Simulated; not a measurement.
## What DFT gives for ThB$_{6}$

```
B Th
1.0
     4.19027   -0.08067   -0.04205
    -0.08067    4.18340    0.02313
    -0.04205    0.02313    4.15082
B Th
6 1
Direct
  0.19959 0.50055 0.49517
  0.50733 0.19952 0.50553
  0.79344 0.49890 0.49601
  0.49149 0.79605 0.49343
  0.50999 0.49381 0.20353
  0.50261 0.49171 0.80265
  0.00663 0.00453 0.00220
```

Single point with r2SCAN, no spin polarisation. Cutoff 500 eV, PAW datasets, 4×4×4 (shifted by 0, 0, 0.5 steps) k mesh, gaussian filling (width 0.1684 eV).

- Formation energy: -0.48 eV an atom against the elements' usual phases (free molecules for gases, crystals otherwise, with no correction for O₂ or N₂), so it is bound against them; other compounds may still compete. Relaxing would lower it.
- Forces: The largest is on B3: 1.94 eV/Å, components (1.79, 0.43, 0.63). It makes 151° with the line to a nearest neighbour, B5 at 1.68 Å, pointing away from it.
- Electronic structure: It is a metal, with about 1.8 states/eV a cell as the mean within 0.25 eV of the Fermi level, mostly B p (38 %), Th f (36 %) and Th d (22 %).
- Stress: The pressure is -7.3 GPa (compression positive), so with the atoms held at these fractions the cell would first shrink; the forces are large, so a full relaxation may end otherwise. The principal stresses -14.9, -5.7, -1.3 GPa differ, so its shape would change too.

Origin: a known structure type with other elements, at an estimated volume, so it need not be a known compound. Caveats: the k mesh is coarse if the cell is a metal; atoms or cell far from equilibrium; wide smearing.

Time and hardware: the run behind this (7 atoms in its input) took 17 s of wall time on one thread (processor not recorded). The program was a development build.
